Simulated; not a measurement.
# What a trial cell of AlGa3N4 relaxes into

Theory: DFT PBE, scalar-relativistic, plane waves, PAW. Cutoff 420 eV, Γ-centred k mesh, Gaussian smearing, no spin polarisation in the final step.

The start puts AlGa3N4 on the sites of a reported KZn4P3 cell (R-3m, No. 166), with Al in place of K, Ga in place of P, N in place of Zn, at a guessed volume.

```yaml
crystal:
  lattice:
    - [1.68192, 0.97105, 9.47489]
    - [-1.68192, 0.97105, 9.47489]
    - [0.00000, -1.94211, 9.47489]
  atoms:
    - { symbol: Al, position: [0.50000, 0.50000, 0.50000] }
    - { symbol: Ga, position: [0.23407, 0.23407, 0.23407] }
    - { symbol: Ga, position: [0.76593, 0.76593, 0.76593] }
    - { symbol: Ga, position: [0.00000, 0.00000, 0.00000] }
    - { symbol: N, position: [0.30324, 0.30324, 0.30324] }
    - { symbol: N, position: [0.69676, 0.69676, 0.69676] }
    - { symbol: N, position: [0.08656, 0.08656, 0.08656] }
    - { symbol: N, position: [0.91344, 0.91344, 0.91344] }
```

Cell and atoms relax at zero pressure; the relaxation can't lower the symmetry of the start. After a coarse first stage the cell is made exact in the group found at 0.06 Å.

The zero of energy is the elements' standard structures at the same level (N₂ as a molecule); no fitted shifts are applied.

(1) What does it relax into?

(2) What are its volume, energy, density and gap?

## Answers

(1) It keeps R-3m (No. 166), but not the shape of the type it started on. Conventional cell: a = 3.085 Å, c = 31.231 Å. Al has 6 N at 2.11 Å; around Ga on Wyckoff site c (2 atoms of the primitive cell) lie 1 N at 1.78 Å and 3 N at 2.17 Å; Ga on Wyckoff site a (1 atom of the primitive cell) has 6 N at 2.07 Å; N on Wyckoff site c (2 atoms of the primitive cell) is coordinated by 1 Ga at 1.78 Å and 3 Ga at 2.07 Å; N on Wyckoff site c (2 atoms of the primitive cell) is coordinated by 3 Al at 2.11 Å and 3 Ga at 2.17 Å.

```
Al Ga N
1.0
     1.54261    0.89062   10.41023
    -1.54261    0.89062   10.41023
     0.00000   -1.78125   10.41023
Al Ga N
1 3 4
Direct
  0.50000 0.50000 0.50000
  0.24258 0.24258 0.24258
  0.75742 0.75742 0.75742
  0.00000 0.00000 0.00000
  0.29960 0.29960 0.29960
  0.70040 0.70040 0.70040
  0.13024 0.13024 0.13024
  0.86976 0.86976 0.86976
```

(2) The volume per atom is 10.73 Å³. The density is 5.65 g/cm³, the energy over the elements is -0.08 eV/atom and the gap on the 12×12×12 mesh is 0 eV (a metal).

The final run used a 12×12×12 mesh on its 8-atom cell and 0.10 eV smearing. The k mesh leaves about 4 meV/atom of noise in metals. Symmetry constrained the relaxation, so the result can be a saddle point. The steps took of the order of 5 core-minutes in all.